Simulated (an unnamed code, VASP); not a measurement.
## Rb: VASP beside the unnamed code

File POSCAR:

```
Rb
1.0
   -2.8015140000      2.7422650000      2.8096850000
    2.7720970000     -2.7377120000      2.7757160000
    2.8163000000      2.7524980000     -2.8051330000
Rb
1
Direct
    0.0152780000      0.0246900000      0.0500160000
```

File INCAR.step1:

```
SYSTEM = Rb
PREC = Accurate
ENCUT = 520
EDIFF = 1E-6
ISMEAR = -5
SIGMA = 0.1
LREAL = .False.
LASPH = .True.
NELM = 60
ALGO = Normal
ISIF = 2
LWAVE = .False.
LCHARG = .True.
GGA = B5
ALDAX = 1.0
AGGAX = 1.0
AGGAC = 1.0
ALDAC = 0.0
NBANDS = 10
```

KPOINTS.step1

```
Automatic mesh
0
Gamma
  5 5 5
  0 0 0
```

INCAR.step2

```
SYSTEM = Rb
PREC = Accurate
ENCUT = 520
EDIFF = 1E-6
ISMEAR = -5
SIGMA = 0.1
LREAL = .False.
LASPH = .True.
NELM = 60
ALGO = Normal
ISIF = 2
LWAVE = .False.
LCHARG = .False.
GGA = B5
ALDAX = 1.0
AGGAX = 1.0
AGGAC = 1.0
ALDAC = 0.0
LORBIT = 11
NBANDS = 10
NEDOS = 2001
ICHARG = 11
```

The input KPOINTS.step2:

```
Automatic mesh
0
Gamma
  8 8 8
  0 0 0
```

Input for the unnamed code:

```yaml
crystal:
  lattice:
    - [-2.801514, 2.742265, 2.809685]
    - [2.772097, -2.737712, 2.775716]
    - [2.8163, 2.752498, -2.805133]
  atoms:
    - { symbol: Rb, position: [0.015278, 0.02469, 0.050016] }
kpoints:
  mp_grid: { grid: [5, 5, 5], shift: [0.0, 0.0, 0.0] }
magnetization:
  spin_polarized: false
scf:
  occupations: { method: tetrahedron }
  lower_state_search: "off"
  max_iter: 200
hamiltonian:
  pseudopotentials: { kind: paw }
  xc: blyp
basis:
  ecutwfc: 420
  fft_grid_basis: typed
output:
  forces: true
  stress: true
  eigenvalues: true
  bader: true
  populations: true
  elf: true
  write_potential: true
  volumetric_format: npy
  dos:
    e_range: [-12, 8]
    de: 0.05
    projected: { site_lists: { Rb: [Rb] } }
checkpoint:
  read: saved_state
```

The cell was built by a generator and needn't be a form met in nature.

Alike in both runs: task density of states; functional BLYP; k mesh 5 × 5 × 5; occupations tetrahedron; no spin polarisation.

|  | VASP | unnamed code |
| --- | --- | --- |
| version | VASP 6.6.1 | unnamed code |
| potentials or method | VASP PAW PBE potentials, release 64 (Rb_sv) | PAW plane waves |
| plane-wave cutoff (eV) | 520 | 420 |
| valence electrons in the cell | 9 | 9 |

```tsv
	VASP	unnamed code	unnamed code less VASP
pressure (GPa)	0.3	0.3	-0.01
```

The unnamed code warned: «band_table_not_solved_further».

Caveats: the PAW data sets were made with another functional, which shifts forces and pressure a little (VASP); tetrahedron occupations give inexact forces and stress in metals.
